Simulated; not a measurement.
# MgAl2C2: input and output

Input file of the program:

```yaml
crystal:
  lattice:
    - [3.314266, 0.06317, -0.072123]
    - [-1.602427, 2.844281, 0.060328]
    - [-0.124234, 0.048267, 5.767043]
  atoms:
    - { symbol: Al, position: [0.320655, 0.603251, 0.379427] }
    - { symbol: Al, position: [0.604586, 0.315367, 0.593988] }
    - { symbol: C, position: [0.333418, 0.645724, 0.745028] }
    - { symbol: C, position: [0.654718, 0.355601, 0.248805] }
    - { symbol: Mg, position: [0.950773, 0.030235, 0.99367] }
kpoints:
  mp_grid: { grid: [6, 6, 3], shift: [0.5, 0.0, 0.5] }
magnetization:
  spin_polarized: false
scf:
  occupations: { method: fermi_dirac }
  lower_state_search: "off"
  max_iter: 200
hamiltonian:
  pseudopotentials: { kind: paw }
  xc: pbe
basis:
  ecutwfc: 420
  fft_grid_basis: typed
output:
  forces: true
  stress: true
  eigenvalues: true
  populations: true
  elf: true
  write_potential: true
  volumetric_format: npy
  dos:
    e_range: [-12, 8]
    de: 0.05
    projected: { site_lists: { Al: [Al], C: [C], Mg: [Mg] } }
checkpoint:
  read: saved_state
```

The saved state is an earlier solution for the same cell, perhaps on another mesh. 

Excerpt of what it printed:

```
SCF iter   1: F=—  Δρ=5.87e-4  dr2=1.15e-4
SCF iter   2: F=—  Δρ=2.86e-4  dr2=1.74e-5
SCF iter   3: F=—  Δρ=1.50e-4  dr2=3.08e-6
SCF iter   4: F=—  Δρ=4.95e-5  dr2=2.72e-7
SCF iter   5: F=-3497.9702 eV  Δρ=7.62e-6  dr2=6.40e-9
SCF iter   6: F=-3497.9702 eV  Δρ=6.34e-7  dr2=7.83e-11
Free energy (F): -3497.9702 eV
Harris-Foulkes:  -3497.9702 eV  (|F-HF|=2.22e-10)
Internal energy: -3497.9698 eV  (E = F + TS)
E sigma→0 (E₀):  -3497.9700 eV
Entropy (-TS):   -0.0005 eV (-0.092 meV/atom)
Fermi energy:    9.7577 eV
--- Forces (eV/Å), atoms counted from 1 ---
  atom   1  Al    -6.4721     4.1392    -5.6138
  atom   2  Al     5.7958    -2.4568     7.6337
  atom   3  C     -1.2961     0.2989    -2.5693
  atom   4  C      1.5484    -1.5807     0.7824
  atom   5  Mg     0.4240    -0.4006    -0.2329
--- Stress (GPa, compression-positive) ---
       33.7272     -20.2316      13.9906
      -20.2316      14.9215      -5.2704
       13.9906      -5.2704      10.9330
  P = ⅓ Tr σ = 19.8606 GPa (198.606 kbar)
--- Löwdin populations: 5 sites ---
  site symbol       q [e]
     0     Al      2.3740
     1     Al      2.3887
     2      C      5.2916
     3      C      5.3230
     4     Mg      8.3844
  spilling = 0.0099 (of n_electrons = 24.0000)
```

Origin: a strained cell with displaced atoms, so it need not be a known compound. Caveats: atoms or cell far from equilibrium.

Timing: the run behind this (5 atoms in its input) took 7.5 s of wall time on 2 threads (processor not recorded). The program was a development build.
